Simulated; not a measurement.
# Two-dimensional Zn (triangular monolayer)

A guessed layer is relaxed in its plane on PAW files, symmetry kept. The start:

```
CELL_PARAMETERS angstrom
2.44000 0.00000 0.00000
-1.22000 2.11310 0.00000
0.00000 0.00000 22.00000
ATOMIC_POSITIONS crystal
Zn 0.00000 0.00000 0.50000
```

Computed with an electronic-structure code; functional PBE, scalar-relativistic. Settings: a Γ-centred 15×15×1 k mesh, Fermi–Dirac smearing of 0.03 eV, no spin polarisation. Methods: LAPW: all electrons, basis error target 1 meV/atom; PAW: frozen-core files, cutoff 420 eV.

The relaxation takes a 15×15×1 mesh and no images along the normal. Single points take 16 Å of vacuum and a dipole correction. Whether the layer is stable against distortions or other structures wasn't tested.

Q: What geometry does it relax to?

A: a = 2.555 Å, flat, shortest distance 2.555 Å. LAPW, relaxing on from there, ends at a = 2.555 Å. The cell:
```yaml
crystal:
  lattice:
    - [2.55483, 0.00000, 0.00000]
    - [-1.27742, 2.21255, 0.00000]
    - [0.00000, 0.00000, 16.00000]
  atoms:
    - { symbol: Zn, position: [0.00000, 0.00000, 0.50000] }
```

Q: What are its gap and its levels against the vacuum?

A: LAPW: no gap, work function 3.97 eV. PAW: no gap, work function 3.97 eV.

Q: How does its energy compare with the elements (Zn hcp)?

A: It lies at +0.289 eV/atom by LAPW and +0.288 eV/atom by PAW.

Q: Both vectors of the plane are scaled by 1.1, heights and fractions held. What does LAPW give on a 12×12×1 mesh?

A: The energy rises by 233.9 meV/atom, the mean stress in the plane is -3.6 N/m (positive in compression), and the sheet is: no gap, work function 3.83 eV. Read as harmonic, ΔE/(A·ε²) = C11 + C12 ≈ 66 N/m with the atoms clamped, a rough figure, since a strain of this size isn't harmonic. The energy difference spans two meshes, which adds about a meV/atom of noise.

Q: A field of 0.2 V/Å is applied along the normal, atoms held. What follows?

A: LAPW finds an induced dipole of 0.0210 e·Å a cell (PAW 0.0210), that is 3.36 Å for 4πα over the area, against 0.00 Å between the outer atoms; the gap is zero (PAW zero).

Q: Both vectors of the plane are scaled by 1.03, heights and fractions held. What does LAPW give?

A: The energy rises by 22.8 meV/atom, the mean stress in the plane is -2.0 N/m (positive in compression), and the sheet is: no gap, work function 3.89 eV. Read as harmonic, ΔE/(A·ε²) = C11 + C12 ≈ 72 N/m with the atoms clamped, a rough figure, since a strain of this size isn't harmonic.

Time and hardware: 10 timed runs behind this needed 6.8 to 30 s of wall time each (median 16 s), on 2 threads of AMD EPYC (Zen 3). Launch command: `dft run input.yaml --threads 2 --pin off --max-ram 4096MiB --backend cpu --events-out ev --progress --plain --runs-dir out`. The hosts were shared with other jobs. The program was a development build.
